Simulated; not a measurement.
Suppose ZrCl2 takes space group P4/mmm (No. 123), with Zr on 1a; Cl on 2e. Recipe of this trial structure of ZrCl2: ordered vacancies on the cation sites of caesium chloride (occupants of the shared sites, in ratio, Zr: 1, vacant: 1).

Method: DFT PBE, scalar-relativistic, plane waves, PAW. Cutoff 420 eV, Γ-centred mesh, Gaussian smearing, collinear spin.

The zero of energy is the elements' standard structures at the same level (Cl₂ as a molecule); no fitted shifts are applied.

Problem. Predict the relaxed structure.

Solution.

Space group P4/mmm (No. 123). a = 4.568 Å, b = 4.568 Å, c = 3.171 Å, α = 90.00°, β = 90.00°, γ = 90.00°
```
atom  site  symmetry       x       y       z
  Zr    1a     4/mmm  0.0000  0.0000  0.0000
  Cl    2e      mmm.  0.5000  0.0000  0.5000
```

Zr is surrounded by 8 Cl at 2.78 Å and 2 Zr at 3.17 Å; Cl is surrounded by 4 Zr at 2.78 Å and 6 Cl at 3.17–3.23 Å. Another local minimum with the same sites may exist.

Problem. And its energy and gap?

Solution. The energy over the elements is −1.12 eV/atom. The gap on the 10×10×14 mesh of the 3-atom cell is 0 eV (a metal) and the net moment per atom is 0.32 μB. The moment by site is Zr 0.6 μB.

The last run used collinear spin and Gaussian smearing of 0.10 eV. Another magnetic order may lie lower. Symmetry constrained the relaxation, so the result can be a saddle point. Another cell of ZrCl2 relaxed alike but without spin, in P4/mmm, lies 139 meV/atom lower, so this cell isn't the stable form at this level. Site moments count only spheres around the atoms; the net moment includes the space between them.

Wall-clock times with 3 atoms in the input, where recorded: PBE single point (2 runs), 2 to 5.3 s each; PBE cell relaxation (2 runs), 57 s to 2 min each. They ran on one thread of Arm Neoverse V2. Launch command: `dft run input.yaml --threads 1 --pin off --max-ram 2048MiB --backend cpu --events-out ev --progress --plain --runs-dir out`. Each time covers all that its run computed. The hosts were shared, and the program was a development build.
